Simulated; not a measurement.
Computed with an electronic-structure code, DFT PBE, scalar-relativistic, plane waves, PAW. Cutoff 420 eV, Γ-centred meshes of about 0.25 Å⁻¹ or finer for metals and 0.3 Å⁻¹ for insulators (2π included), Gaussian smearing. No spin polarisation.

All energies are static (0 K, no zero-point motion).

Compare these two cells of AlGa3Sb2, each relaxed at this level.

A.

```
CELL_PARAMETERS angstrom
4.12052 0.00000 0.00000
-2.06026 3.56848 0.00000
0.00000 0.00000 9.62883
ATOMIC_POSITIONS crystal
Al 0.33333 0.66667 0.58602
Ga 0.66667 0.33333 0.42082
Ga 0.66667 0.33333 0.08375
Ga 0.33333 0.66667 0.91908
Sb 0.00000 0.00000 0.74012
Sb 0.00000 0.00000 0.25022
```

B.

```
CELL_PARAMETERS angstrom
4.12374 0.00000 0.00000
-2.06187 3.57126 0.00000
0.00000 0.00000 9.35760
ATOMIC_POSITIONS crystal
Al 0.00000 0.00000 0.00000
Ga 0.66667 0.33333 0.34939
Ga 0.33333 0.66667 0.65062
Ga 0.00000 0.00000 0.50000
Sb 0.33333 0.66667 0.17593
Sb 0.66667 0.33333 0.82407
```

**Question.** Which would you expect to be lower, and how large is the difference?

**Answer.** A is lower, by 8 meV/atom. A has space group P3m1 (No. 156), 23.6 Å³/atom and no gap on its mesh; B has space group P-3m1 (No. 164), 23.0 Å³/atom and no gap. Counting Sb atoms around Al and Ga (those within 1.25 times the shortest such distance or 1.15 times the sum of covalent radii; the shortest distance is added where it is long for a bond; a slash parts the counts of unlike sites), A has Al 3, Ga 3 and B has Al 6, Ga 3/6 from 3.9 Å. Even the lower one lies +0.05 eV/atom against the reference forms of the elements (uncorrected), so neither is stable at this level. In A, Al has 3 Sb at 2.80 Å, 3 Ga at 2.86 Å and 1 Ga at 3.21 Å; Ga on its first site has 3 Al at 2.86 Å, 3 Sb at 2.89 Å and 1 Ga at 3.25 Å; Sb on its first site is surrounded by 3 Al at 2.80 Å and 3 Ga at 2.94 Å; 3 more sites not described. In B, Al has 6 Sb at 2.89 Å; Ga on a site of symmetry 3m is surrounded by 3 Ga at 2.77 Å and 3 Sb at 2.88 Å; Sb has 3 Ga at 2.88 Å and 3 Al at 2.89 Å; 1 more site not described. Both come from trial cells of a structure search.

For metals, differences of a few meV/atom aren't resolved. These runs have no spin–orbit coupling, which can matter for Sb. Cells relaxed within their symmetry can be saddle points.

Wall-clock times, where recorded: PBE cell relaxation (2 runs, 6 atoms), 2.1 to 6.7 min each on one thread; PBE phonon run, 19 min on 3 threads. They ran on Arm Neoverse V2. Launch command of the longest: `dft run input.yaml --threads 3 --pin off --max-ram 7680MiB --backend cpu --events-out ev --progress --plain --runs-dir out`. This isn't a like-for-like benchmark. The hosts were shared, and the program was a development build.
